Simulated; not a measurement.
**Convergence notes, G0W0 on SnCl2 (3R-MoS2 type)**

SnCl2, 3R-MoS2 type, relaxed with r2SCAN+rVV10; one-shot G0W0 without spin-orbit coupling. No spin polarisation. The prototype was imposed, so other structures may be more stable.

Space group R3m:H (No. 160). a = 4.008 Å, b = 4.008 Å, c = 18.732 Å, α = 90.00°, β = 90.00°, γ = 120.00°

| atom | site | symmetry | x | y | z |
| --- | --- | --- | --- | --- | --- |
| Sn | 3a | 3m | 0.0000 | 0.0000 | 0.0001 |
| Cl | 3a | 3m | 0.3333 | 0.6667 | 0.0908 |
| Cl | 3a | 3m | 0.0000 | 0.0000 | 0.2425 |

Gaps are read over the mesh points alone. G0W0 here is at a finite number of bands, screening cutoff and k mesh, not at the basis limit.

| start | potentials | frequency model | mesh | empty bands | screening cutoff (eV) | Kohn-Sham gap (eV) | G0W0 gap (eV) | rough cost |
| --- | --- | --- | --- | --- | --- | --- | --- | --- |
| PBE | PAW | contour deformation | 4×4×4 | 141 | 80 | 2.50 | 3.57 | 2.2 core-minutes |
| PBE | PAW | contour deformation | 4×4×4 | 326 | 140 | 2.50 | 3.68 | 10 core-minutes |
| PBE | PAW | contour deformation | 4×4×4 | 600 | 210 | 2.50 | 3.76 | 50 core-minutes |
| HSE06 | PAW | contour deformation | 4×4×4 | 326 | 140 | 3.25 | 4.07 | 18 core-minutes |
| LDA | PAW | contour deformation | 4×4×4 | 326 | 140 | 2.38 | 3.65 | 10 core-minutes |
| r2SCAN | PAW | contour deformation | 4×4×4 | 326 | 140 | 2.72 | 3.85 | 14 core-minutes |
| PBE | PAW | Godby-Needs pole | 4×4×4 | 326 | 140 | 2.50 | 3.67 | 14 core-minutes |
| PBE | PAW | contour deformation | 6×6×6 | 141 | 80 | 2.52 | 3.57 | 20 core-minutes |

The quasiparticle gap on this mesh is 3.76 eV (k = (0, 1/4, -1/4) to L), against 2.50 eV from PBE: +1.26 eV. Renormalisation factors Z lie between 0.71 and 0.80.

Raising bands and cutoff together moves the gap by +0.11 eV (80 to 140 eV), then +0.08 eV (140 to 210 eV); the last step is still large, so the basis limit isn't reached. Starting from HSE06 (3.25 eV against PBE's 2.50 eV) gives 4.07 eV, +0.39 eV from G0W0@PBE at the same screening cutoff. Starting from LDA (2.38 eV against PBE's 2.50 eV) gives 3.65 eV, -0.03 eV from G0W0@PBE at the same screening cutoff. Starting from r2SCAN (2.72 eV against PBE's 2.50 eV) gives 3.85 eV, +0.17 eV from G0W0@PBE at the same screening cutoff. The Godby-Needs plasmon pole differs from contour deformation by -0.01 eV. A 6×6×6 mesh in place of 4×4×4 changes the opening over PBE by -0.01 eV (the gap on the mesh by 0.00 eV). r2SCAN runs take a wave cutoff of 500 eV.

Coordinates of k points refer to the reciprocal vectors of the primitive cell of the runs.

Hardware used for the timed runs behind this: 2 threads of Arm Neoverse V1. The hosts were shared with other jobs. The program was a development build.
